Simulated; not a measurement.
Ga2AsP: rattling a relaxed structure

It was reached by relaxing an invented guess, and it needn't be the stable form of this composition.

Method: DFT PBE, scalar-relativistic, plane waves, PAW. Settings: cutoff 420 eV, Γ-centred mesh 8×8×6 on the computed 4-atom cell, Gaussian smearing of 0.02 eV; no spin polarisation.

The cell below (4 atoms, space group P-4m2 (No. 115)) is relaxed within its symmetry.

```
Ga P As
1.0
     3.97599    0.00000    0.00000
     0.00000    3.97599    0.00000
     0.00000    0.00000    5.62547
Ga P As
2 1 1
Direct
  0.50000 0.00000 0.74095
  0.00000 0.50000 0.25905
  0.00000 0.00000 0.50000
  0.50000 0.50000 0.00000
```

For the test a repeat of it with 8 atoms (edges 3.98, 3.98, 11.25 Å) was strained at random (σ = 1.5 % a component), the atoms were moved at random (σ = 0.15 Å), and all was relaxed again on a coarse 4×4×2 mesh (in the run’s order of axes) with 0.10 eV smearing, with no symmetry imposed.

**Question.** What happens?

**Answer.** It returns, within 1 meV/atom of the unmoved cell on that mesh and with the same symmetry when read at 0.1 Å. So it is stable against the distortions that fit this cell and that this random move excites. Modes that don't fit the cell aren't tested.

Wall time of the runs, where recorded: PBE single point (8 atoms), 12 s; PBE cell relaxation (2 runs, 4 to 8 atoms), 74 s to 2.4 min each. They ran on one thread of AMD EPYC 7R43 (Zen 3). This isn't a like-for-like benchmark. The hosts were shared, and the program was a development build.
